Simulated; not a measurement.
Computed with an electronic-structure code, DFT PBE, scalar-relativistic, plane waves, PAW. Settings: cutoff 420 eV, Γ-centred meshes spaced at most about 0.3 Å⁻¹, and about 0.25 Å⁻¹ or finer for metals (2π included), Gaussian smearing. No spin polarisation in the final relaxations.

Temperature and zero-point effects are left out.

Two forms of Ti2Ag were relaxed alike.

A. Space group I4/mcm (No. 140), tetragonal, a = 6.444 Å, c = 5.197 Å. Ti is surrounded by 1 Ti at 2.65 Å, 4 Ag at 2.79 Å, 6 Ti at 3.20–3.22 Å and 4 Ti at 3.49 Å; around Ag lie 2 Ag at 2.60 Å and 8 Ti at 2.79 Å.

B. Space group P6_3/mmc (No. 194), hexagonal, a = 2.925 Å, c = 14.151 Å. Ti is surrounded by 9 Ti at 2.77–2.92 Å and 3 Ag at 2.97 Å; around Ag lie 6 Ag at 2.92 Å and 6 Ti at 2.97 Å.

Question: Which form is favoured at zero pressure, and by what margin per atom?

Answer: B is lower, by 184 meV/atom. A has space group I4/mcm (No. 140), 18.0 Å³/atom and no gap on its mesh; B has Ti and Ag ordered on hcp sites, space group P6_3/mmc (No. 194), 17.5 Å³/atom and no gap. Counting all near atoms (those within 1.25 times the shortest distance at each site; a plus sign parts nearer from farther groups), A has Ti 5+6, Ag 10 and B has Ti 12, Ag 12. Even the lower one lies +0.06 eV/atom against the reference forms of the elements (uncorrected), so neither is stable at this level. Both come from invented guesses.

Cells relaxed within their symmetry can be saddle points.

Time and hardware: of two of the runs behind this (PBE cell relaxation; inputs of 6 atoms), the shorter took 60 s of wall time and the longer 2.3 min, on one thread of Arm Neoverse V2. Launch command: `dft run input.yaml --threads 1 --pin off --max-ram 2560MiB --backend cpu --events-out ev --progress --plain --runs-dir out`. The hosts were shared with other jobs. The program was a development build.
